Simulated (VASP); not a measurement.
**InH: single point with LDA**

The system is InH.

```xyz
2
Lattice="2.6067 0.0000 0.0000 0.0000 2.6067 0.0000 0.0000 0.0000 2.6067" Properties=species:S:1:pos:R:3 pbc="T T T"
In    0.0000    0.0000    0.0000
H     1.3034    1.3034    1.3034
```

The cell comes from a database or a generator and needn't be the stable form of this composition.

| Item | Value |
| --- | --- |
| Program | VASP 6.6.1 |
| Task | single point |
| Functional | LDA |
| Potentials or basis | VASP PAW LDA potentials, release 64 (In_d, H) |
| Cutoff | 520 eV |
| k mesh | 6 × 6 × 6 |
| Occupations | gaussian, width 0.05 eV |
| Spin | no spin polarisation |
| Dipole correction | no |
| Further INCAR settings | ALGO = Normal; EDIFF = 1e-07; NBANDS = 14 |

| Item | Value |
| --- | --- |
| Pressure | 78.8 GPa |
| Band gap on the k mesh | none (metal or under the smearing width) |

Levels at points of the mesh, in eV from the Fermi level:
| k point | band 5 | band 6 | band 7 | band 8 | band 9 | band 10 |
| --- | --- | --- | --- | --- | --- | --- |
| (0.00, 0.00, 0.00) | -14.89 | -14.89 | 5.45 | 7.88 | 7.88 | 7.88 |
| (0.50, 0.00, 0.00) | -14.83 | -9.82 | -6.98 | 7.81 | 12.51 | 13.74 |
| (0.50, 0.50, 0.00) | -14.30 | -3.26 | -2.90 | -2.90 | -0.17 | 16.55 |
| (0.50, 0.50, 0.50) | -14.26 | -3.01 | 2.08 | 2.08 | 2.08 | 7.17 |

It took 4.3 s on 1 thread of Intel(R) Xeon(R) Platinum 8259CL CPU @ 2.50GHz (Skylake/Cascade Lake), with other jobs on the host, peak memory 0.11 GiB.

Caveat: the k mesh is coarse (spacing up to 0.40 Å⁻¹), so the values aren't converged; the pressure on the cell as given is tens of GPa.
